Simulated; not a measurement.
In: from a trial structure to a relaxed crystal

Method: DFT r2SCAN, scalar-relativistic, plane waves, PAW. Cutoff 500 eV, Γ-centred k mesh, Gaussian smearing, no spin polarisation in the final step.

In was placed on the beta-tungsten (A15) structure type (Pm-3n, No. 223), at a guessed volume.

```
In
1.0
     5.98133    0.00000    0.00000
     0.00000    5.98133    0.00000
     0.00000    0.00000    5.98133
In
8
Direct
  0.50000 0.50000 0.50000
  0.00000 0.00000 0.00000
  0.25000 0.00000 0.50000
  0.50000 0.25000 0.00000
  0.50000 0.75000 0.00000
  0.75000 0.00000 0.50000
  0.00000 0.50000 0.75000
  0.00000 0.50000 0.25000
```

Cell and atoms relax at zero pressure; the relaxation can't lower the symmetry of the start.

Energies count from the standard state of In at the same level.

**Question.** What does it relax into?

**Answer.** It keeps Pm-3n (No. 223). The result has the beta-tungsten (A15) structure. Conventional cell: a = 6.005 Å. In on Wyckoff site a (2 atoms of the primitive cell) is coordinated by 12 In at 3.36 Å; In on Wyckoff site c (6 atoms of the primitive cell) is coordinated by 2 In at 3.00 Å, 4 In at 3.36 Å and 8 In at 3.68 Å.

```xyz
8
Lattice="6.0050 0.0000 0.0000 0.0000 6.0050 0.0000 0.0000 0.0000 6.0050" Properties=species:S:1:pos:R:3 pbc="T T T"
In    3.0025    3.0025    3.0025
In    0.0000    0.0000    0.0000
In    1.5012    0.0000    3.0025
In    3.0025    1.5012    0.0000
In    3.0025    4.5037    0.0000
In    4.5037    0.0000    3.0025
In    0.0000    3.0025    4.5037
In    0.0000    3.0025    1.5012
```

**Question.** What are its volume, energy, density and gap?

**Answer.** The volume per atom is 27.07 Å³ and the density is 7.04 g/cm³. The energy over the standard structure is 0.05 eV/atom and the gap on the 6×6×6 mesh is 0 eV (a metal).

The final run used a 6×6×6 mesh on its 8-atom cell and 0.10 eV smearing. The k mesh leaves about 4 meV/atom of noise in metals. A structure relaxed within its symmetry needn't be a true minimum.

Run times: 3 timed runs behind this took 12 to 77 s of wall time each, on one thread (processor not recorded). Among them: r2SCAN single point, 12 s; r2SCAN cell relaxation, 64 s. This isn't a like-for-like benchmark. The program was a development build.
